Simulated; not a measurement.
LaB2C2, a known structure type with other elements, at an estimated volume

```
La B C
1.0
     5.65888    0.00000    0.00000
     0.00000    5.65888    0.00000
     0.00000    0.00000    3.66585
La B C
2 4 4
Direct
  0.00000 0.00000 0.00000
  0.50000 0.50000 0.00000
  0.36290 0.86290 0.50000
  0.13710 0.36290 0.50000
  0.63710 0.13710 0.50000
  0.86290 0.63710 0.50000
  0.16180 0.66180 0.50000
  0.33820 0.16180 0.50000
  0.83820 0.33820 0.50000
  0.66180 0.83820 0.50000
```

Single point with r2SCAN, no spin polarisation. Cutoff 500 eV, PAW datasets, 6×6×9 Γ-centred k mesh, fermi-dirac filling (width 0.1 eV).

Which element gives electrons and which takes them?

Bader charges in e: La +1.70, B +1.51, C -2.36. In the mean La gives up most and C takes most.

What does the stress say?

The pressure is -10.3 GPa (compression positive), so with the atoms held at these fractions the cell would first shrink. The principal stresses -22.1, -22.1, 13.3 GPa differ, so its shape would change too.

Where is the largest force?

The largest is on C8 (and as large on other atoms): 0.51 eV/Å, components (0.36, -0.36, 0.00). It makes 180° with the line to a nearest neighbour, B4 at 1.61 Å, pointing away from it.

What is the formation energy?

-0.40 eV an atom against the elements' usual phases (free molecules for gases, crystals otherwise, with no correction for O₂ or N₂), so it is bound against them; other compounds may still compete. Relaxing would lower it.

What happens at the Fermi level?

It is a metal, with about 2.2 states/eV a cell as the mean within 0.25 eV of the Fermi level, mostly La d (51 %), B p (23 %) and C p (12 %).

Origin: a known structure type with other elements, at an estimated volume, so it need not be a known compound. Caveats: f levels without a U or exact exchange are poorly placed.

The run behind this (10 atoms in its input) took 2.4 min of wall time on one thread (processor not recorded). The program was a development build.
